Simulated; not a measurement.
**Al started on a Hf site next to an O vacancy in monoclinic HfO2, 95 atoms, charge +1 (first site at 0.639, 0.521, 0.604 in fractions of the cell)**

All numbers come from an electronic-structure code (PAW, plane waves, no spin–orbit coupling) at the single k point (¼, ¼, ¼) without its symmetry partners. The atoms were relaxed with PBEsol in a fixed cell; other functionals are single points on those atoms unless said otherwise. The valence top and gap of the host come from its small cell on a dense mesh, with the band extrema sought between the mesh points, lined up by the mean potential, PBEsol gap 3.97 eV, HSE06 gap 5.67 eV. The charge correction uses an assumed dielectric constant of 18.

Cell: a = 10.192 Å, b = 10.353 Å, c = 10.541 Å, α = 90.00°, β = 99.61°, γ = 90.00°.

Nearest atoms after relaxation, from the placed atom (for vacancies from the middle of the vacant sites): O at 1.86 Å, O at 1.90 Å, O at 1.93 Å, O at 1.96 Å, O at 2.04 Å, O at 2.38 Å, Hf at 3.14 Å, Hf at 3.17 Å.

Chemical potentials μ are those of reference phases of the elements at zero temperature by the same functional (the usual solids, diamond for C, grey Sn, and the molecules H2, N2, O2, F2, Cl2, Br2 and S8).

| functional | E(defect) − E(host) − Σ nμ + q·E_VBM (eV) | monopole (eV) | alignment (eV) | formation energy at E_F = VBM (eV) | moment (μB) | wall time, shared host |
| --- | --- | --- | --- | --- | --- | --- |
| PBEsol | 5.18 | 0.11 | -0.38 | 4.91 | 0 (no spin) | 9 s on NVIDIA GB200 (relaxation) |
| HSE06 | 4.25 | 0.11 | -0.37 | 3.99 | 0 (no spin) | 50 s on NVIDIA GB200 |

HSE06 one-electron levels near the gap (the ten most localised at most), from the host's valence top, not corrected for the charge's images:

| level (eV) | spin | filling | atoms sharing it | element of the atom with most weight |
| --- | --- | --- | --- | --- |
| -0.17 | both | 2.00 | 21.0 | O |
| -0.09 | both | 2.00 | 21.4 | O |
| 5.49 | both | 0.00 | 8.1 | Hf |
| 5.88 | both | 0.00 | 36.2 | spread |
| 5.93 | both | 0.00 | 58.1 | spread |

All elements are taken at their own reference at once; growth conditions shift these energies, within the limits that competing phases set.

One k point and a cell of this size can leave errors of several tenths of an eV in such numbers.
